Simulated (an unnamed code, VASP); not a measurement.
# One calculation of SiS2, two programs

```
Si S
1.0
     3.34509    0.00000    0.00000
    -1.67254    2.89693    0.00000
     0.00000    0.00000   32.00000
Si S
1 2
Direct
  0.00000 0.00000 0.50000
  0.33333 0.66667 0.54557
  0.33333 0.66667 0.45443
```

Change from the starting cell: biaxial strain +0.040, atoms relaxed.

Alike in both runs: functional PBE; dispersion D3(BJ); k mesh 12 × 12 × 1; occupations gaussian, width 0.01 eV; no spin polarisation.

The unnamed code relaxed the structure, and its values are those at the end. VASP's run is a single point on that final structure, the one shown.

|  | VASP | unnamed code |
| --- | --- | --- |
| version | VASP 6.6.1 | unnamed code |
| potentials or method | VASP PAW PBE potentials, release 64 (Si, S) | scalar-relativistic, plane waves, PAW |
| plane-wave cutoff (eV) | 520 | 420 |
| valence electrons in the cell | 16 | 16 |

```tsv
	VASP	unnamed code	unnamed code less VASP
gap on the k mesh at the Fermi level (eV)	0.27	0.27	+0.002
least direct gap on the mesh (eV)	0.79	0.78	-0.010
rms of the force components (eV/Å)	0.012	0.000	-0.0119
```

The unnamed code warned: «stress_scf_threshold_loose».
